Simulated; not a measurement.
An input:

```yaml
crystal:
  lattice:
    - [-2.7767875794, 2.7834609571, 1.1508408065]
    - [2.7834609571, -2.7767875794, 1.1508408065]
    - [1.4959852197, 1.4959852197, -1.1386185031]
  atoms:
    - { symbol: Co, position: [0.0002997818, 0.9997002182, 0.0], spin: 1.968 }
    - { symbol: Co, position: [0.7497002182, 0.2502997818, 0.5], spin: 1.968 }
hamiltonian:
  xc: r2scan
  pseudopotentials:
    kind: paw
    paw:
      Co: "pseudopotentials/Co.paw"
basis:
  ecutwfc: 500
  fft_grid_basis: typed
kpoints:
  mp_grid: { grid: [17, 17, 16], shift: [0, 0, 0] }
magnetization:
  spin_polarized: true
scf:
  occupations: { method: fermi_dirac, width: 0.05 }
  lower_state_search: "off"
output:
  stress: true
```

and its output:

```
Engine: dft, x86_64-unknown-linux-gnu
Pseudopotentials: kind: paw
Pseudopotential: Co, paw, valence charge 17, recommended cutoff 500 eV (meta_gga) 
Functional definition: r2SCAN
  parameter k0 = 0.174
  parameter k1 = 0.065
  parameter a1 = 4.9479
  exchange = r2scan_x(k0 = k0, k1 = k1, a1 = a1)
  correlation = r2scan_c
Crystal: 2 atoms, lattice volume = 19.188 Å³
Basis set: ecut = 500 eV, 505 PW (Γ), exchange–correlation on 120×120×72 points (64 copies of the dense FFT grid, shifted against one another)
Bands: 23, of which v1, the nominal top of the filled ones, is band 17 counted from 1 (16 counted from 0)
Symmetry: 4 space group operations
Space group: C2/c (ITA 15), of the structure as read, at distance tolerance 2.7e-5 Å
Magnetic group: BNS 15.85 (UNI 92), of the structure as read, at distance tolerance 2.7e-5 Å
k-points: 1233 of 4624
Non-local potential: Co, projectors of the file, l = 0: 3, l = 1: 2, l = 2: 3, l = 3: 1
PAW form: soft (Blöchl's): semilocal exchange-correlation on the pseudo side does not see the compensation charge
PAW frozen core: Co, regenerated for the run's functional (the file was generated under x = pbe(κ = 0.804, μ = 0.2195149727645171), c = pbe(β = 0.06672455060314922))
PAW one-centre angular grid: Co, 590 points (default); XC on 160 Gauss nodes
Initial density: superposition of atomic densities (chi_scale 0.1, normalization cell)
Starting moments: Σ|m| = 3.936 μB on 2 of 2 sites
Initial wavefunctions: pseudopotential atomic-orbital guess
Functional: x = r2scan, c = r2scan; τ floored in thin density (d = 2e-4 eV/Å³)
iter 1 solved again at ethr=7.06e-4 eV; its pass at ethr=3.10e-3 eV (dr2=2.40e-1 eV) is discarded
SCF iter   1: F=-10262.373312 eV  HF=-10262.004109 eV  |F-HF|=3.69e-1  |Δ(HF+E_count)|=         —  Δρ=5.40e-2 (↑2.25e-2 ↓5.40e-2)  dr2=2.40e-1  dr2_τ=9.22e-2  dr2_m=2.01e-1  M=3.468 μB ∫|m|=3.531 μB  β_m=0.30  ethr=7.06e-4  ⟨swp⟩=1.0  Hψ=312124  notcnv=0
SCF iter   2: F=-10262.538803 eV  HF=-10262.308712 eV  |F-HF|=2.30e-1  |Δ(HF+E_count)|=   3.05e-1  Δρ=3.33e-2 (↑2.31e-2 ↓3.33e-2)  dr2=3.33e-2  dr2_τ=1.07e-2  dr2_m=1.28e-1  M=3.450 μB ∫|m|=3.577 μB  β_m=0.30  ethr=7.05e-4  ⟨swp⟩=2.3  Hψ=105946  notcnv=0  κ⁻¹=1.0e0(r=1)
SCF iter   3: F=-10262.579479 eV  HF=-10262.430706 eV  |F-HF|=1.49e-1  |Δ(HF+E_count)|=   1.22e-1  Δρ=2.52e-2 (↑2.07e-2 ↓2.52e-2)  dr2=1.06e-2  dr2_τ=4.31e-3  dr2_m=8.73e-2  M=3.449 μB ∫|m|=3.629 μB  β_m=1.00  ethr=9.79e-5  ⟨swp⟩=2.1  Hψ=113050  notcnv=0  defer=210  κ⁻¹=1.1e-2(r=2)
SCF iter   4: F=-10262.627476 eV  HF=-10262.562310 eV  |F-HF|=6.52e-2  |Δ(HF+E_count)|=   1.32e-1  Δρ=1.32e-2 (↑1.32e-2 ↓5.45e-3)  dr2=7.11e-3  dr2_τ=1.94e-4  dr2_m=1.43e-2  M=3.423 μB ∫|m|=3.759 μB  β_m=1.00  ethr=3.13e-5  ⟨swp⟩=2.9  Hψ=139705  notcnv=0  defer=330  κ⁻¹=2.3e-4(r=3)
SCF iter   5: F=-10262.637896 eV  HF=-10262.588252 eV  |F-HF|=4.96e-2  |Δ(HF+E_count)|=   2.59e-2  Δρ=4.89e-3 (↑4.89e-3 ↓4.02e-3)  dr2=5.46e-4  dr2_τ=6.05e-5  dr2_m=3.01e-3  M=3.431 μB ∫|m|=3.817 μB  β_m=1.00  ethr=2.09e-5  ⟨swp⟩=2.0  Hψ=114703  notcnv=0  defer=1005  κ⁻¹=1.7e-4(r=4)
SCF iter   6: F=-10262.641792 eV  HF=-10262.609372 eV  |F-HF|=3.24e-2  |Δ(HF+E_count)|=   2.11e-2  Δρ=2.92e-3 (↑2.92e-3 ↓2.62e-3)  dr2=5.19e-4  dr2_τ=1.72e-5  dr2_m=7.87e-4  M=3.440 μB ∫|m|=3.846 μB  β_m=1.00  ethr=1.61e-6  ⟨swp⟩=2.0  Hψ=112809  notcnv=0  defer=1039  κ⁻¹=3.3e-6(r=5)
SCF iter   7: F=-10262.643707 eV  HF=-10262.623705 eV  |F-HF|=2.00e-2  |Δ(HF+E_count)|=   1.43e-2  Δρ=3.32e-3 (↑3.32e-3 ↓3.19e-3)  dr2=1.23e-3  dr2_τ=4.07e-5  dr2_m=3.50e-4  M=3.447 μB ∫|m|=3.863 μB  β_m=1.20  ethr=1.53e-6  ⟨swp⟩=2.0  Hψ=106345  notcnv=0  defer=1039
Mixer restart at iter 7: flushing history
spin-set hold released at iteration 7 (site moments contracting): the magnetisation degrees of freedom join the quasi-Newton model from the next iteration; the mixer history was flushed
SCF iter   8: F=-10262.645476 eV  HF=-10262.632711 eV  |F-HF|=1.28e-2  |Δ(HF+E_count)|=   9.01e-3  Δρ=2.62e-3 (↑2.23e-3 ↓2.62e-3)  dr2=6.30e-4  dr2_τ=2.29e-5  dr2_m=1.23e-4  M=3.455 μB ∫|m|=3.877 μB  β_m=1.20  ethr=1.53e-6  ⟨swp⟩=2.3  Hψ=103166  notcnv=0  defer=1038  κ⁻¹=1.0e0(r=1)
SCF iter   9: F=-10262.647821 eV  HF=-10262.644086 eV  |F-HF|=3.73e-3  |Δ(HF+E_count)|=   1.14e-2  Δρ=1.63e-3 (↑1.28e-3 ↓1.63e-3)  dr2=2.14e-4  dr2_τ=5.87e-6  dr2_m=4.14e-5  M=3.468 μB ∫|m|=3.899 μB  β_m=1.20  ethr=1.53e-6  ⟨swp⟩=2.0  Hψ=111630  notcnv=0  defer=1042  κ⁻¹=1.2e-1(r=2)
SCF iter  10: F=-10262.649269 eV  HF=-10262.649037 eV  |F-HF|=2.32e-4  |Δ(HF+E_count)|=   4.95e-3  Δρ=6.70e-4 (↑5.00e-4 ↓6.70e-4)  dr2=6.92e-5  dr2_τ=1.15e-6  dr2_m=1.99e-6  M=3.483 μB ∫|m|=3.923 μB  β_m=1.20  ethr=6.30e-7  ⟨swp⟩=2.1  Hψ=116440  notcnv=0  defer=1048  κ⁻¹=1.4e-2(r=3)
SCF iter  11: F=-10262.649493 eV  HF=-10262.649297 eV  |F-HF|=1.96e-4  |Δ(HF+E_count)|=   2.60e-4  Δρ=2.21e-4 (↑2.21e-4 ↓2.12e-4)  dr2=7.78e-6  dr2_τ=2.64e-7  dr2_m=1.11e-6  M=3.488 μB ∫|m|=3.929 μB  β_m=1.20  ethr=2.03e-7  ⟨swp⟩=2.0  Hψ=96029  notcnv=0  defer=1038  κ⁻¹=1.0e-2(r=4)
SCF iter  12: F=-10262.649518 eV  HF=-10262.649392 eV  |F-HF|=1.27e-4  |Δ(HF+E_count)|=   9.52e-5  Δρ=1.13e-4 (↑1.06e-4 ↓1.13e-4)  dr2=9.73e-7  dr2_τ=5.27e-8  dr2_m=7.61e-7  M=3.489 μB ∫|m|=3.930 μB  β_m=1.20  ethr=2.29e-8  ⟨swp⟩=2.0  Hψ=98627  notcnv=0  defer=1038  κ⁻¹=6.5e-4(r=5)
Error: SIGTERM received: cancelled by the caller after 12 completed SCF iterations
```

The calculation hadn't finished when its time ran out.

Timing: the r2SCAN equation of state behind this (2 atoms in its input) was stopped at its time limit after 2 min of wall time on 2 threads of Intel Xeon Platinum 8259CL (Skylake/Cascade Lake). The command was `dft run input.yaml --threads 2 --pin off --max-ram 6144MiB --backend cpu --events-out ev --progress --plain --runs-dir out`. The host was shared with other jobs. The program was a development build.
